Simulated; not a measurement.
Input

```yaml
crystal:
  lattice:
    - [0.0, 3.5290551937, 3.5290551937]
    - [3.5290551937, 0.0, 3.5290551937]
    - [3.5290551937, 3.5290551937, 0.0]
  atoms:
    - { symbol: Lu, position: [0.125, 0.125, 0.125] }
    - { symbol: Lu, position: [0.875, 0.875, 0.875] }
hamiltonian:
  xc: r2scan
  pseudopotentials:
    kind: paw
    paw:
      Lu: "pseudopotentials/Lu.paw"
basis:
  ecutwfc: 500
  fft_grid_basis: typed
kpoints:
  mp_grid: { grid: [8, 8, 8], shift: [0, 0, 0] }
magnetization:
  spin_polarized: false
scf:
  occupations: { method: fermi_dirac, width: 0.1 }
  lower_state_search: "off"
output:
  stress: true
  write_density: true
  write_potential: true
  elf: true
  volumetric_format: npy
```

Output

```
band count auto-derived: 31, from the close of a first SCF at 30 (N_el = 50.0; filled up to band 25; 30 by the electrons, moments and atoms)
Engine: dft, x86_64-unknown-linux-gnu
Pseudopotentials: kind: paw
Pseudopotential: Lu, paw, valence charge 25, recommended cutoff 500 eV (meta_gga) 
Functional definition: r2SCAN
  parameter k0 = 0.174
  parameter k1 = 0.065
  parameter a1 = 4.9479
  exchange = r2scan_x(k0 = k0, k1 = k1, a1 = a1)
  correlation = r2scan_c
Crystal: 2 atoms, lattice volume = 87.903 Å³
Basis set: ecut = 500 eV, 2229 PW (Γ), exchange–correlation on 160×160×160 points (64 copies of the dense FFT grid, shifted against one another)
Bands: 30, of which v1, the nominal top of the filled ones, is band 25 counted from 1 (24 counted from 0)
Symmetry: 48 space group operations
Space group: Fd-3m (ITA 227), of the structure as read, at distance tolerance 4.4e-5 Å
k-points: 29 of 512
Non-local potential: Lu, projectors of the file, l = 0: 3, l = 1: 2, l = 2: 2, l = 3: 3
PAW form: soft (Blöchl's): semilocal exchange-correlation on the pseudo side does not see the compensation charge
PAW frozen core: Lu, regenerated for the run's functional (the file was generated under x = pbe(κ = 0.804, μ = 0.2195149727645171), c = pbe(β = 0.06672455060314922))
PAW one-centre angular grid: Lu, 974 points (default); XC on 160 Gauss nodes
Initial density: superposition of atomic densities (neutral atoms: chi_scale 0, normalization atom), corrected by the library's trained network
Initial wavefunctions: pseudopotential atomic-orbital guess
Functional: x = r2scan, c = r2scan; τ floored in thin density (d = 2e-4 eV/Å³)
SCF iter   1: F=-29482.814934 eV  HF=-29482.983677 eV  |F-HF|=1.69e-1  |Δ(HF+E_count)|=         —  Δρ=8.44e-3  dr2=4.71e-2  dr2_τ=1.13e-2  ethr=1.77e-3  ⟨swp⟩=5.6  Hψ=3540  notcnv=0
SCF iter   2: F=-29482.139737 eV  HF=-29483.260887 eV  |F-HF|=1.12e0  |Δ(HF+E_count)|=   2.77e-1  Δρ=1.96e-2  dr2=2.43e-1  dr2_τ=2.71e-2  ethr=9.43e-5  ⟨swp⟩=6.2  Hψ=4086  notcnv=0
SCF iter   3: F=-29482.952222 eV  HF=-29482.953959 eV  |F-HF|=1.74e-3  |Δ(HF+E_count)|=   3.07e-1  Δρ=1.05e-3  dr2=2.64e-3  dr2_τ=1.00e-5  ethr=9.43e-5  ⟨swp⟩=6.0  Hψ=3206  notcnv=0
SCF iter   4: F=-29482.953879 eV  HF=-29482.953999 eV  |F-HF|=1.19e-4  |Δ(HF+E_count)|=   4.01e-5  Δρ=3.09e-4  dr2=2.12e-4  dr2_τ=4.11e-5  ethr=5.28e-6  ⟨swp⟩=2.0  Hψ=1954  notcnv=0
SCF iter   5: F=-29482.954035 eV  HF=-29482.954173 eV  |F-HF|=1.37e-4  |Δ(HF+E_count)|=   1.74e-4  Δρ=2.62e-4  dr2=8.05e-5  dr2_τ=1.44e-6  ethr=4.24e-7  ⟨swp⟩=2.8  Hψ=1629  notcnv=0
SCF iter   6: F=-29482.954160 eV  HF=-29482.954161 eV  |F-HF|=1.10e-6  |Δ(HF+E_count)|=   1.13e-5  Δρ=2.85e-5  dr2=8.11e-7  dr2_τ=2.23e-8  ethr=1.61e-7  ⟨swp⟩=2.0  Hψ=1627  notcnv=0
...
  k-point 1: bands = ["-50.7680", "-50.6734", "-20.9792", "-20.9792", "-20.9708", "-20.5635", "-20.5535", "-20.5535", "2.0320", "2.0872", "2.0872", "2.0885", "2.1099", "2.1149", "2.1149", "2.1558", "2.1558", "2.1587", "2.1808", "2.1808", "2.1817", "2.1859", "3.2432", "8.1771", "8.1771", "8.5026", "8.8064", "8.8064", "9.7211", "10.1539"]
  k-point 2: bands = ["-50.7604", "-50.6811", "-20.9952", "-20.9952", "-20.9677", "-20.5702", "-20.5371", "-20.5371", "2.0455", "2.0877", "2.0877", "2.0892", "2.1071", "2.1206", "2.1206", "2.1487", "2.1487", "2.1558", "2.1770", "2.1770", "2.1812", "2.1824", "3.7676", "8.0978", "8.0978", "8.2654", "8.8394", "9.0101", "9.0101", "10.2791"]
  k-point 28: bands = ["-50.7208", "-50.7208", "-21.0614", "-21.0614", "-20.7715", "-20.7715", "-20.4716", "-20.4716", "2.0780", "2.0780", "2.1000", "2.1000", "2.1105", "2.1105", "2.1331", "2.1331", "2.1442", "2.1442", "2.1616", "2.1616", "2.1772", "2.1772", "6.7283", "6.7283", "7.1796", "7.1796", "9.2850", "9.2850", "9.3966", "9.3966"]
Bands: 31, of which v1, the nominal top of the filled ones, is band 25 counted from 1 (24 counted from 0)
Initial density: handed on by an earlier stage of this run
iter 1 solved again at ethr=2.38e-8 eV; its pass at ethr=3.10e-3 eV (dr2=1.19e-5 eV) is discarded
SCF iter   1: F=-29482.954162 eV  HF=-29482.954162 eV  |F-HF|=7.05e-8  |Δ(HF+E_count)|=         —  Δρ=7.20e-6  dr2=2.92e-8  dr2_τ=1.75e-9  ethr=2.38e-8  ⟨swp⟩=4.0  Hψ=6950  notcnv=0
SCF iter   2: F=-29482.954162 eV  HF=-29482.954162 eV  |F-HF|=2.04e-8  |Δ(HF+E_count)|=   7.92e-8  Δρ=4.78e-6  dr2=1.36e-8  dr2_τ=1.25e-9  ethr=5.85e-11  ⟨swp⟩=11.7  Hψ=7818  notcnv=0
SCF 2 converged in 2 iterations: F = -29482.954162 eV  dr2 = 1.36e-8
SCF converged after 9 iterations (7 of them on 30 bands)
Free energy (F): -29482.954162 eV
Harris-Foulkes:  -29482.954162 eV  (|F-HF|=2.04e-8)
Internal energy: -29482.820310 eV  (E = F + TS)
E sigma→0 (E₀):  -29482.887236 eV
Entropy (-TS):   -0.133852 eV (-66.926 meV/atom)
Fermi energy:    7.986364 eV
--- Per-component energies (eV) ---
  E_band       = -352.551566
  E_kinetic    = 831.365589
  E_local      = -16294.218448  (includes V_loc(G=0)·N_el)
  E_nonlocal   = 1145.967993
  E_hartree    = 6894.066121
  E_xc         = -422.844381
  E_vxc        = -576.820583  (∫ρ·V_xc dr)
  E_paw        = -14769.819908  (= ΣΔE_a)
  E_vpaw       = 720.667235  (= ΣTr[D̂ρ^β])
  E_aug_tail   = 0.000027  (compensation charges beyond the density's cutoff)
  E_vtau       = 32.342473  (kinetic-family band-sum trace: ∫τ·v_τ [+ j·A + Jᵃ·Aᵃ] dr)
  E_ewald      = -6868.692348
  E_core_change = 1.355046  (= ΣΔE_core)
  E_smearing   = -0.133852  (= −TS)
  E_closure    = -0.000000  (closes the sum)
  Σ components = -29482.954162   (vs F -29482.954162, Δ=0.00e0)
--- Stress (GPa, compression-positive) ---
        1.293064       0.000000      -0.000000
        0.000000       1.293064      -0.000000
        0.000000      -0.000000       1.293064
  P = ⅓ Tr σ = 1.2931 GPa (12.931 kbar)
--- Band table (eV; the first three rows and the last of 29) ---
  k-point 0: bands = ["-50.7706", "-50.6703", "-20.9720", "-20.9720", "-20.9720", "-20.5605", "-20.5605", "-20.5605", "2.0257", "2.0886", "2.0886", "2.0886", "2.1113", "2.1113", "2.1113", "2.1600", "2.1600", "2.1600", "2.1824", "2.1824", "2.1824", "2.1879", "3.0608", "8.3190", "8.3190", "8.5738", "8.5738", "8.5738", "10.1630", "10.1630", "10.1630"]
  k-point 1: bands = ["-50.7678", "-50.6731", "-20.9790", "-20.9790", "-20.9707", "-20.5633", "-20.5533", "-20.5533", "2.0324", "2.0876", "2.0876", "2.0889", "2.1103", "2.1154", "2.1154", "2.1562", "2.1562", "2.1592", "2.1813", "2.1813", "2.1822", "2.1863", "3.2432", "8.1771", "8.1771", "8.5026", "8.8064", "8.8064", "9.7212", "10.1540", "10.1540"]
  k-point 2: bands = ["-50.7602", "-50.6808", "-20.9950", "-20.9950", "-20.9676", "-20.5700", "-20.5369", "-20.5369", "2.0460", "2.0881", "2.0881", "2.0896", "2.1075", "2.1211", "2.1211", "2.1491", "2.1491", "2.1562", "2.1775", "2.1775", "2.1817", "2.1829", "3.7676", "8.0978", "8.0978", "8.2654", "8.8394", "9.0101", "9.0101", "10.2791", "10.2791"]
  k-point 28: bands = ["-50.7206", "-50.7206", "-21.0613", "-21.0613", "-20.7713", "-20.7713", "-20.4714", "-20.4714", "2.0785", "2.0785", "2.1004", "2.1004", "2.1109", "2.1109", "2.1335", "2.1335", "2.1447", "2.1447", "2.1620", "2.1620", "2.1776", "2.1776", "6.7283", "6.7283", "7.1796", "7.1796", "9.2849", "9.2849", "9.3967", "9.3967", "11.8961"]
```

Command:

```sh
dft run input.yaml --threads 1 --pin off --max-ram 3584MiB --backend cpu --events-out ev --progress --plain --runs-dir out
```

On 1 thread of Intel(R) Xeon(R) Platinum 8259CL CPU @ 2.50GHz (Skylake/Cascade Lake) (shared host) this took about 21 s of wall time and 21 s of CPU time.
